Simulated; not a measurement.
**LaNbO4 in the scheelite structure**

The computed numbers are results of PBE, scalar-relativistic (no spin polarisation) in a plane-wave PAW code at 420 eV, Γ-centred 6×6×6 mesh, 0.05 eV Gaussian smearing. The datasets are the program's generated set soft_2.

```
Nb La O
1.0
    -2.71610    2.71610    5.86998
     2.71610   -2.71610    5.86998
     2.71610    2.71610   -5.86998
Nb La O
2 2 8
Cartesian
  2.7161 0.0000 2.9350
  0.0000 0.0000 5.8700
  0.0000 2.7161 2.9350
  0.0000 0.0000 0.0000
  3.5752 -1.3348 3.9329
  1.8570 1.3348 3.9329
  1.3348 0.8591 6.8679
  1.3813 1.8570 0.9979
  -0.8591 1.3348 4.8721
  3.5752 1.3813 -0.9979
  1.3813 -0.8591 1.9371
  4.0509 0.8591 1.9371
```

The start was a prototype's sites filled with these elements; the Crystallography Open Database holds the compound in this structure.

Cell and atoms are those of this level's equilibrium.

Path: Γ–X–P–N–Γ–M–S | S0–Γ | X–R | G–M, with Γ = (0.000, 0.000, 0.000), X = (0.000, 0.000, 0.500), P = (0.250, 0.250, 0.250), N = (0.000, 0.500, 0.000), M = (0.500, 0.500, -0.500), S = (0.304, 0.696, -0.304), S0 = (-0.304, 0.304, 0.304), R = (-0.107, 0.107, 0.500), G = (0.500, 0.500, -0.107) in reciprocal vectors of the calculation's cell.

**Question.** Is it a metal or an insulator, and if it has a gap, where are the band edges on this path?

**Answer.** An insulator with a gap of 4.15 eV on the path, the valence band topping between Γ and M and the conduction band bottoming between X and R; the smallest direct gap is 4.23 eV.

Levels between -5 and 3 eV from the Fermi level at the path's named points:
```tsv
point	below E_F (eV)	above E_F (eV)
Γ	-4.96 -4.79 -4.51 -4.47 -4.30 -4.30 -4.14 -3.70 -3.62 -3.62 -3.33 -3.22 -3.22 -2.91 -2.91 -2.63 -2.51 -2.10 -2.10	2.34 2.37 2.56 2.62 2.94 2.94 2.98 2.98
X	-4.84 -4.84 -4.40 -4.40 -4.21 -4.21 -3.78 -3.78 -3.53 -3.53 -3.21 -3.21 -2.89 -2.89 -2.57 -2.57 -2.42 -2.42	2.09 2.09 2.54 2.54 2.92 2.92 2.99 2.99
P	-4.86 -4.86 -4.40 -4.40 -4.15 -4.15 -3.89 -3.89 -3.36 -3.36 -3.23 -3.23 -3.00 -3.00 -2.50 -2.50 -2.45 -2.45	2.10 2.10 2.54 2.54 2.89 2.89 2.99 2.99
N	-4.98 -4.81 -4.50 -4.35 -4.14 -4.13 -3.85 -3.79 -3.60 -3.49 -3.38 -3.00 -2.91 -2.72 -2.55 -2.52 -2.35 -2.19	2.35 2.37 2.52 2.58 2.87 2.97 3.00
M	-4.81 -4.81 -3.85 -3.85 -3.79 -3.79 -3.56 -3.56 -3.17 -3.17 -2.68 -2.68 -2.51 -2.51 -2.08 -2.08	2.15 2.15 2.59 2.59 2.67 2.67
S and S0	-4.73 -4.71 -4.33 -4.19 -4.13 -3.83 -3.71 -3.43 -3.40 -3.33 -3.25 -2.94 -2.67 -2.63 -2.50 -2.29 -2.10	2.32 2.38 2.53 2.56 2.81 2.95 2.97
R and G	-4.96 -4.82 -4.71 -4.58 -4.41 -4.26 -4.07 -3.90 -3.83 -3.50 -3.47 -3.17 -3.14 -2.99 -2.93 -2.55 -2.53 -2.37 -2.34	2.10 2.20 2.51 2.52 2.91 2.93 2.96
```

Formal charges Nb⁵⁺, La³⁺, O²⁻ balance and leave closed shells on every ion, so a band insulator is expected, and the gap is 4.15 eV.

Within 0.6 eV of the edges the projected states are 95 % O 2p at the top of the valence band and 53 % Nb 4d at the bottom of the conduction band. Crossing the gap moves an electron from the anion's filled p shell to the metal's empty orbitals, as in ionic insulators.

Semilocal functionals underestimate band gaps, commonly by a third or more. Scalar-relativistic only: spin–orbit splittings of the heavy atoms' levels are missing.

Time and hardware: the PBE single point behind this (12 atoms in its input) took 42 s (wall time) on 4 threads of Arm Neoverse V1, with a peak memory of 1.3 GiB. Launch command: `dft run input.yaml --threads 4 --pin off --max-ram 8192MiB --backend cpu --events-out ev --progress --plain --runs-dir out`. The host was shared, and the program was a development build.
